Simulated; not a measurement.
Two states of Ca2Ga2N2F

```
CELL_PARAMETERS angstrom
3.74038 0.01622 -0.12286
0.01622 3.70752 0.03977
-0.26011 0.08420 7.99525
ATOMIC_POSITIONS crystal
Ga 0.99325 0.47818 0.11092
Ga 0.53520 0.97285 0.91729
Ca 0.06071 0.49687 0.65749
Ca 0.52631 0.98650 0.35470
N 0.99515 0.47328 0.34268
N 0.50078 0.94087 0.68703
F 0.57471 0.52417 0.97580
```

Single point with r2SCAN. Cutoff 500 eV, PAW datasets, 5×5×3 (shifted by 0.5, 0.5, 0 steps) k mesh, fermi-dirac filling (width 0.1 eV). The cell carries a charge of +2 e on a uniform background.

State A: no moments (collinear spin). State B: N6 up (collinear spin).

Question: Which state is lower, and how do they differ?

Answer: State B is lower by 10.3 meV an atom at zero smearing; in free energy at this smearing B lies -8.2 meV an atom from A.

| state | free energy (meV/atom) | largest moment in a small sphere (μB) | net moment (μB/cell) | gap on mesh (eV) | pressure (GPa) | largest force (eV/Å) |
| --- | --- | --- | --- | --- | --- | --- |
| A | 8.2 | 0.00 | 0.00 | metal | n/a | 4.96 |
| B | 0.0 | 0.40 | 0.87 | metal | n/a | 4.64 |

Origin: a cell with a point defect, so it need not be a known compound. Caveats: the k mesh is coarse if the cell is a metal; atoms or cell far from equilibrium; charged cell with a uniform background; the input typed no starting moments; an odd electron count with no moments left, so an order that this cell can't hold may lie lower.

Cost: of two timed runs behind this (inputs of 7 atoms), the shorter took 2.4 min of wall time and the longer 5.2 min, on one thread (processor not recorded). The program was a development build.
